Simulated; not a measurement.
## What DFT gives for TiBe$_{7}$S$_{8}$

```yaml
crystal:
  lattice:
    - [0.00000, 4.88972, 4.88972]
    - [4.88972, 0.00000, 4.88972]
    - [4.88972, 4.88972, 0.00000]
  atoms:
    - { symbol: Ti, position: [0.00000, 0.00000, 0.00000] }
    - { symbol: Be, position: [0.00000, 0.00000, 0.50000] }
    - { symbol: Be, position: [0.00000, 0.50000, 0.00000] }
    - { symbol: Be, position: [0.00000, 0.50000, 0.50000] }
    - { symbol: Be, position: [0.50000, 0.00000, 0.00000] }
    - { symbol: Be, position: [0.50000, 0.00000, 0.50000] }
    - { symbol: Be, position: [0.50000, 0.50000, 0.00000] }
    - { symbol: Be, position: [0.50000, 0.50000, 0.50000] }
    - { symbol: S, position: [0.12475, 0.12475, 0.12475] }
    - { symbol: S, position: [0.12475, 0.12475, 0.62576] }
    - { symbol: S, position: [0.12475, 0.62576, 0.12475] }
    - { symbol: S, position: [0.12500, 0.62500, 0.62500] }
    - { symbol: S, position: [0.62576, 0.12475, 0.12475] }
    - { symbol: S, position: [0.62500, 0.12500, 0.62500] }
    - { symbol: S, position: [0.62500, 0.62500, 0.12500] }
    - { symbol: S, position: [0.62500, 0.62500, 0.62500] }
```

Level: PBEsol, with U_eff = 2.25 eV on Ti d (all-electron-ortho-atomic projectors), collinear spin; 420 eV; 4×4×4 Γ-centred mesh; fermi-dirac occupations (width 0.1 eV); the program, fixed geometry.

Magnetic state (reached from a saved solution, and it need not be the lowest): Ti1 up.

(1) How large are the moments?

(2) Which element gives electrons and which takes them?

(3) Is the cell too large or too small?

(4) Describe some of the short contacts.

(5) Is there a gap?

(6) Which atom feels the largest force, and which way?

Origin: a cell with a point defect, so it need not be a known compound. Caveats: atoms or cell far from equilibrium; the gap is not wide against the smearing.

Results:

(1) Ti1 +1.35 μB of spin moment in Bader basins; net size 1.99 μB a cell.

(2) Bader charges in e: Ti +1.30, Be +1.62, S -1.63 to -1.52. In the mean Be gives up most and S takes most.

(3) The pressure is 7.4 GPa (compression positive), so with the atoms held at these fractions the cell would first expand; the forces are large, so a full relaxation may end otherwise.

(4) Ti–S at 2.11 Å: least valence density 0.76 e/Å³ and ELF 0.31 there. These are pseudo-fields; inside the PAW spheres they differ from the all-electron ones.

(5) Counting bands on this mesh leaves a gap of 0.19 eV, but it is narrow, so a finer mesh and a narrower smearing would have to settle it.

(6) The largest is on S9 (and as large on other atoms): 4.66 eV/Å, components (2.69, 2.69, 2.69). It makes 180° with the line to a nearest neighbour, Ti1 at 2.11 Å, pointing away from it.

The run behind this (16 atoms in its input) took 1.7 min (wall time) on 2 threads (processor not recorded). The program was a development build.
